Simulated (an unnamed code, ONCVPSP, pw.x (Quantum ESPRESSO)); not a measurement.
# From atom to crystal: ONCV potential for Re (Z = 75)

- Element: Re
- Generator: ONCVPSP 4.0.1.1 (patched build)
- Type: optimised norm-conserving Vanderbilt (ONCV)
- Functional: PBEsol
- Relativity: scalar-relativistic
- Frozen core: [Kr] 4d10 4f14
- Valence charge: 15
- Reference configuration: 5s2 5p6 5d5 6s2
- Partial waves: 5s+6s: rc 1.85 bohr, ncon 3, nbas 7, qcut 5.1 1/bohr, 2 projectors; 5p: rc 2.00 bohr, ncon 4, nbas 8, qcut 5.4 1/bohr, 2 projectors, debl 3.1 Ha; 5d: rc 2.25 bohr, ncon 4, nbas 8, qcut 7 1/bohr, 1 projector
- Local potential: polynomial inside 1.50 bohr (lpopt 3, dvloc0 6 Ha)
- Core correction: none

Crystal test: bcc Re in pw.x 7.5, no spin, 15³ k-points, Fermi–Dirac smearing 0.01 Ry, cutoffs 45/180 Ry. The reference is all-electron LAPW (unnamed code) with the same functional, mesh and smearing; V0 and B0 come from Birch–Murnaghan fits to the pressures at five volumes. Errors are pseudo minus all-electron; Δ is the rms difference of the E(V) curves that follow from these fits, minima aligned, over ±6 % about the mean V0. Mesh and smearing are coarse, so the numbers serve the comparison and aren't converged zero-temperature values; the lattice is a test structure that the element need not adopt.

All-electron: a0 = 3.087 Å (V0 = 14.71 Å³/atom), B0 = 377.2 GPa.

Problem. How far does the potential miss the all-electron equation of state?

Solution. mean pressure error (GPa): -1.08; a0 (Å): 3.084; a0 error (%): -0.09; B0 error (%): +0.1; Δ (meV/atom): 3.4.

| V (Å³/atom) | P all-electron (GPa) | P pseudo (GPa) |
| --- | --- | --- |
| 13.944 | 22.77 | 21.43 |
| 14.311 | 11.06 | 9.88 |
| 14.678 | 0.85 | -0.21 |
| 15.045 | -8.06 | -9.03 |
| 15.412 | -15.82 | -16.69 |

Problem. At the middle volume, how do free energy and pressure move when the wave cutoff is lowered (ecutrho kept at four times it)?

Solution.

```json
{"cutoff (Ry)": "20", "shift of F (meV/atom)": "+3534.5", "shift of P (GPa)": "-164.87"}
{"cutoff (Ry)": "27", "shift of F (meV/atom)": "+383.9", "shift of P (GPa)": "-24.91"}
{"cutoff (Ry)": "36", "shift of F (meV/atom)": "+18.8", "shift of P (GPa)": "-1.57"}
```

The run at the middle volume (120 k-points, 7 iterations) took about 18 s on one core of a shared host (Neoverse-N1, 64 threads, 124 GiB, load 58).
